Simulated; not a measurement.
**Magnetic orders of TiCl2**

These are results of DFT PBE, scalar-relativistic, plane waves, PAW, not measurements.

```
CELL_PARAMETERS angstrom
6.03854 0.00000 0.00000
0.00000 6.03854 0.00000
0.00000 0.00000 3.62551
ATOMIC_POSITIONS crystal
Ti 0.00000 0.00000 0.00000
Ti 0.50000 0.50000 0.50000
Cl 0.29609 0.29609 0.00000
Cl 0.70391 0.70391 0.00000
Cl 0.79609 0.20391 0.50000
Cl 0.20391 0.79609 0.50000
```

- plane-wave cutoff: 420 eV
- Γ-centred k-mesh: 6×6×10
- occupation rule: Gaussian smearing, 0.1 eV
- list of starting moments (μB, in atom order): 1 1 0 0 0 0
- check for lower electronic states after the SCF: off

All runs keep this geometry, which stands near equilibrium for the lowest state (largest force there 0.006 eV/Å, pressure 0.0 GPa; forces reach 0.16 eV/Å in another state) and needn't be a stable compound; relaxing each order can shift differences of a few meV. Signs run over the atoms with starting moments. The large starts are 2.5 2.5 0 0 0 0 μB. The small starts are 0.5 0.5 0 0 0 0 μB. Site moments are spin moments in atom-centred spheres that scale with the neighbour distance. The states are those that the runs reached from these starts; a lower one can exist.

```csv
start,ends,energy above lowest (meV/atom),site moments (μB),gap on mesh (eV),P (GPa)
no spin,non-magnetic,116,none over 0.05,metal,-3.3
ferromagnetic,ferromagnetic,0.00,Ti +1.48 (×2),metal,0.0
large parallel starting moments,ferromagnetic,0.00,Ti +1.48 (×2),metal,0.0
"antiferromagnetic in the cell, signs +-",antiferromagnetic,25.6,"Ti +1.35, Ti -1.35",metal,0.0
small parallel starting moments,ferromagnetic,0.00,Ti +1.48 (×2),metal,0.0
```

Cost: 5 runs of about 5 core-minutes in all, on Arm Neoverse V1 (shared hosts).